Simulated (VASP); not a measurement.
# YN in VASP: one cell, several levels of theory

Aim: gap, levels, forces and stress of YN in the rocksalt structure, under -1.0 % equal strain in all directions at fixed geometry. Runs: PBE, r2SCAN. The results are then set beside those of the unnamed code for the same cell.

Code: VASP 6.6.1. PAW datasets, plane waves. Spin-unpolarised throughout; all numbers are computed.

### 1 The cell

The cell comes from an earlier relaxation with r2SCAN in another program.

It is cubic, Fm-3m (No. 225); a = 4.847 Å in the conventional setting, 14.24 Å³ an atom. Near Y stand 6 N at 2.42 Å; near N stand 6 Y at 2.42 Å.

Coordinates:

```cif
data_structure
_symmetry_space_group_name_H-M 'Fm-3m'
_symmetry_Int_Tables_number 225
_cell_length_a 4.8471
_cell_length_b 4.8471
_cell_length_c 4.8471
_cell_angle_alpha 90.000
_cell_angle_beta 90.000
_cell_angle_gamma 90.000
_cell_volume 113.88
loop_
_atom_site_label
_atom_site_type_symbol
_atom_site_symmetry_multiplicity
_atom_site_Wyckoff_symbol
_atom_site_fract_x
_atom_site_fract_y
_atom_site_fract_z
_atom_site_occupancy
Y1 Y 4 a 0.00000 0.00000 0.00000 1
N1 N 4 b 0.50000 0.00000 0.00000 1
```

### 2 PBE

Input file INCAR:

```
ENCUT = 520.000000
SIGMA = 0.020000
EDIFF = 1.00e-07
GGA = PE
PREC = Accurate
IBRION = -1
ISIF = 2
ISMEAR = -1
NBANDS = 15
NELM = 120
NSW = 0
LASPH = .TRUE.
LCHARG = .FALSE.
LWAVE = .FALSE.
LREAL = .FALSE.
```

Input file KPOINTS:

```
KPOINTS created by Atomic Simulation Environment
0
Gamma
10 10 10
0 0 0
```

Input file KPOINTS_OPT:

```
special points
7
Reciprocal
0.0000000000 0.0000000000 0.0000000000 1
0.5000000000 0.0000000000 0.5000000000 1
0.6250000000 0.2500000000 0.6250000000 1
0.3750000000 0.3750000000 0.7500000000 1
0.5000000000 0.5000000000 0.5000000000 1
0.5000000000 0.2500000000 0.7500000000 1
0.0000000000 0.5000000000 0.5000000000 1
```

Input file POSCAR:

```
Y  N
 1.0000000000000000
     0.0000000000000000    2.4235676611999999    2.4235676611999999
     2.4235676611999999    0.0000000000000000    2.4235676611999999
     2.4235676611999999    2.4235676611999999    0.0000000000000000
 Y   N
   1   1
Cartesian
  0.0000000000000000  0.0000000000000000  0.0000000000000000
  2.4235676611999999  2.4235676611999999  2.4235676611999999
```

The run uses the recommended PBE PAW datasets (16 valence electrons a neutral cell).

Launch:

```console
mpirun -np 1 vasp_std
```

Printed to the terminal (iteration lines stand in OSZICAR):

```text
POSCAR found type information on POSCAR Y N
 POSCAR found :  2 types and       2 ions
 LDA part: xc-table for (Slater+PW92), standard interpolation
 POSCAR, INCAR and KPOINTS ok, starting setup
 FFT: planning ... GRIDC
 FFT: planning ... GRID_SOFT
 FFT: planning ... GRID
 WAVECAR not read
 entering main loop
 Start KPOINTS_OPT (optional k-point list driver)
k-point batch [1-7\7]
```

OSZICAR:

```text
N       E                     dE             d eps       ncg     rms          rms(c)
DAV:   1     0.505027849856E+02    0.50503E+02   -0.84173E+03  1410   0.108E+03
DAV:   2    -0.189939384211E+02   -0.69497E+02   -0.64235E+02  1973   0.230E+02
DAV:   3    -0.218447366407E+02   -0.28508E+01   -0.28368E+01  1747   0.397E+01
DAV:   4    -0.218967235989E+02   -0.51987E-01   -0.51980E-01  1699   0.515E+00
DAV:   5    -0.218974827123E+02   -0.75911E-03   -0.75910E-03  1739   0.544E-01    0.326E+01
DAV:   6    -0.184522478182E+02    0.34452E+01   -0.86998E+00  1550   0.249E+01    0.345E+01
DAV:   7    -0.182344458651E+02    0.21780E+00   -0.53786E-01  1775   0.649E+00    0.247E+01
DAV:   8    -0.182320516551E+02    0.23942E-02   -0.23161E-01  2167   0.432E+00    0.986E+00
DAV:   9    -0.182091469164E+02    0.22905E-01   -0.34932E-02  1953   0.193E+00    0.171E+00
DAV:  10    -0.182095789891E+02   -0.43207E-03   -0.40016E-03  1557   0.560E-01    0.384E-01
DAV:  11    -0.182095910936E+02   -0.12105E-04   -0.21642E-04  1775   0.129E-01    0.268E-01
DAV:  12    -0.182095846963E+02    0.63973E-05   -0.13878E-05  1831   0.332E-02    0.791E-02
DAV:  13    -0.182095857010E+02   -0.10047E-05   -0.16804E-06  1487   0.127E-02    0.408E-03
DAV:  14    -0.182095857734E+02   -0.72397E-07   -0.15741E-07  1645   0.340E-03
   1 F= -.18209586E+02 E0= -.18209571E+02  d E =-.301672E-04
       N       E                     dE             ncg
DAV:   1     0.262281844385E+03   -0.48901E+04      210
DAV:   2    -0.150960900875E+03   -0.41324E+03      287
DAV:   3    -0.164994821275E+03   -0.14034E+02      260
DAV:   4    -0.165236144957E+03   -0.24132E+00      267
DAV:   5    -0.165237664923E+03   -0.15200E-02      238
DAV:   6    -0.165237681723E+03   -0.16801E-04      274
DAV:   7    -0.165237681906E+03   -0.18278E-06      252
DAV:   8    -0.165237681908E+03   -0.25311E-08      203
```

The lines after F= are the extra pass for the points of KPOINTS_OPT, at fixed density; their E is not a total energy.

Parts of OUTCAR:

```text
k-points           NKPTS =     47   k-points in BZ     NKDIM =     47   number of bands    NBANDS=     15

   NELECT =      16.0000    total number of electrons

   dimension x,y,z NGX =    28 NGY =   28 NGZ =   28
   dimension x,y,z NGXF=    56 NGYF=   56 NGZF=   56

  energy-cutoff  :      520.00
  volume of cell :       28.47
      direct lattice vectors                 reciprocal lattice vectors
     0.000000000  2.423567661  2.423567661    -0.206307424  0.206307424  0.206307424
     2.423567661  0.000000000  2.423567661     0.206307424 -0.206307424  0.206307424
     2.423567661  2.423567661  0.000000000     0.206307424  0.206307424 -0.206307424

 k-points in reciprocal lattice and weights: KPOINTS created by Atomic Simulation Env
   0.00000000  0.00000000  0.00000000       0.001
   0.10000000  0.00000000  0.00000000       0.008
   0.20000000  0.00000000  0.00000000       0.008
   0.30000000  0.00000000  0.00000000       0.008
   0.40000000  0.00000000  0.00000000       0.008
   0.50000000  0.00000000  0.00000000       0.004
   0.10000000  0.10000000  0.00000000       0.006
   0.20000000  0.10000000  0.00000000       0.024
[... 39 more k-points ...]

 E-fermi :   4.3808

 k-point     1 :       0.0000    0.0000    0.0000
  band No.  band energies     occupation
      1     -36.4116      2.00000
      2     -16.0320      2.00000
      3     -16.0320      2.00000
      4     -16.0320      2.00000
      5      -8.6706      2.00000
      6       4.3094      1.94518
      7       4.3094      1.94518
      8       4.3094      1.94518
      9       7.4898      0.00000
     10       7.4898      0.00000
     11       7.4898      0.00000
     12       8.7024      0.00000
     13       9.5340      0.00000
     14       9.5340      0.00000
     15      15.2264      0.00000

 k-point     2 :       0.1000    0.0000    0.0000
  band No.  band energies     occupation
      1     -36.3990      2.00000
      2     -16.1696      2.00000
      3     -16.0407      2.00000
      4     -16.0407      2.00000
      5      -8.4828      2.00000
      6       3.6803      2.00000
      7       3.9579      2.00000
      8       3.9579      2.00000
      9       7.5711      0.00000
     10       7.7424      0.00000
     11       7.7424      0.00000
     12       9.2779      0.00000
     13      10.0577      0.00000
     14      10.0577      0.00000
     15      15.8952      0.00000

 k-point     3 :       0.2000    0.0000    0.0000
  band No.  band energies     occupation
      1     -36.3657      2.00000
      2     -16.5054      2.00000
      3     -16.0634      2.00000
      4     -16.0634      2.00000
      5      -8.0075      2.00000
      6       2.4580      2.00000
      7       3.2482      2.00000
      8       3.2482      2.00000
      9       7.8054      0.00000
     10       8.4139      0.00000
     11       8.4139      0.00000
     12      10.4952      0.00000
     13      11.3074      0.00000
     14      11.3074      0.00000
     15      17.4874      0.00000

 k-point     4 :       0.3000    0.0000    0.0000
  band No.  band energies     occupation
      1     -36.3242      2.00000
      2     -16.8819      2.00000
      3     -16.0912      2.00000
      4     -16.0912      2.00000
      5      -7.4360      2.00000
      6       1.2882      2.00000
      7       2.5861      2.00000
      8       2.5861      2.00000
      9       8.3784      0.00000
     10       9.3754      0.00000
     11       9.3754      0.00000
     12      11.5675      0.00000
     13      12.7911      0.00000
     14      12.7911      0.00000
     15      18.5608      0.00000

 k-point     5 :       0.4000    0.0000    0.0000
  band No.  band energies     occupation
      1     -36.2903      2.00000
      2     -17.1625      2.00000
      3     -16.1133      2.00000
      4     -16.1133      2.00000
      5      -6.9713      2.00000
      6       0.4588      2.00000
      7       2.1460      2.00000
      8       2.1460      2.00000
      9       9.3253      0.00000
     10      10.3673      0.00000
     11      10.3673      0.00000
     12      11.7373      0.00000
     13      14.1227      0.00000
     14      14.1227      0.00000
     15      18.4615      0.00000

 k-point     6 :       0.5000    0.0000    0.0000
  band No.  band energies     occupation
      1     -36.2773      2.00000
      2     -17.2650      2.00000
      3     -16.1218      2.00000
      4     -16.1218      2.00000
      5      -6.7897      2.00000
      6       0.1554      2.00000
      7       1.9935      2.00000
      8       1.9935      2.00000
      9      10.1425      0.00000
     10      10.8377      0.00000
     11      10.8377      0.00000
     12      11.2111      0.00000
     13      14.7757      0.00000
     14      14.7757      0.00000
     15      18.2312      0.00000

 k-point     7 :       0.1000    0.1000    0.0000
  band No.  band energies     occupation
      1     -36.3948      2.00000
      2     -16.1665      2.00000
      3     -16.0665      2.00000
      4     -16.0665      2.00000
      5      -8.4358      2.00000
      6       3.2157      2.00000
      7       4.1142      2.00000
      8       4.1142      2.00000
      9       7.0302      0.00000
     10       8.1172      0.00000
     11       8.1172      0.00000
     12       9.0874      0.00000
     13       9.6732      0.00000
     14      10.8826      0.00000
     15      16.1029      0.00000

 k-point     8 :       0.2000    0.1000    0.0000
  band No.  band energies     occupation
      1     -36.3685      2.00000
      2     -16.4118      2.00000
      3     -16.1029      2.00000
      4     -16.0822      2.00000
      5      -8.1002      2.00000
      6       2.3646      2.00000
      7       3.5714      2.00000
      8       3.7125      2.00000
      9       6.9395      0.00000
     10       8.7070      0.00000
     11       8.8172      0.00000
     12       9.8110      0.00000
     13      10.3171      0.00000
     14      12.1871      0.00000
     15      17.3860      0.00000

[... the tables of k-points 9 to 47 left out ...]

  Total        1.0724551      1.0724551      1.0724551      0.0000000      0.0000000      0.0000000
  in kB       60.3523602     60.3523602     60.3523602      0.0000000      0.0000000      0.0000000
  external PRESSURE =      60.3523602 kB  Pullay stress =       0.0000000 kB

 POSITION                                       TOTAL-FORCE (eV/Angst)
 -----------------------------------------------------------------------------------
      0.00000      0.00000      0.00000        -0.000000      0.000000     -0.000000
      2.42357      2.42357      2.42357         0.000000     -0.000000      0.000000
 -----------------------------------------------------------------------------------
    total drift:                                0.000000      0.000000      0.000000

  FREE ENERGIE OF THE ION-ELECTRON SYSTEM (eV)
  ---------------------------------------------------
  free  energy   TOTEN  =       -18.2095857734 eV

  energy  without entropy=      -18.2095556062  energy(sigma->0) =      -18.20957069
```

Hardware: 1 MPI rank of Intel Xeon Platinum 8488C, shared host.

The levels at the points of KPOINTS_OPT are read from vasprun.xml.

Near the gap, in eV above the top of the last filled band v; c is the band after it:

```tsv
point	v−1	v	c	c+1
Γ	0.00	0.00	3.18	3.18
X	-0.37	-0.37	0.14	7.02
U	-1.56	-1.33	2.48	6.40
K	-1.56	-1.33	2.48	6.40
L	-2.32	-2.32	5.83	6.53
W	-1.52	-1.52	4.07	4.07
```

PBE gives an indirect gap of 0.14 eV, from Γ to X; the least direct gap is 0.51 eV. Pressure: 6.04 GPa; the forces vanish within 0.01 eV/Å.

(Part 1 of 2 ends here.)

Wall-clock times with 2 atoms in the input: PBE single point, 38 s; r2SCAN single point, 1.7 min. They ran on one MPI rank of Intel Xeon Platinum 8488C. The times give a sense of scale, and aren't a controlled comparison. The machines were shared with other jobs, which can slow a run.
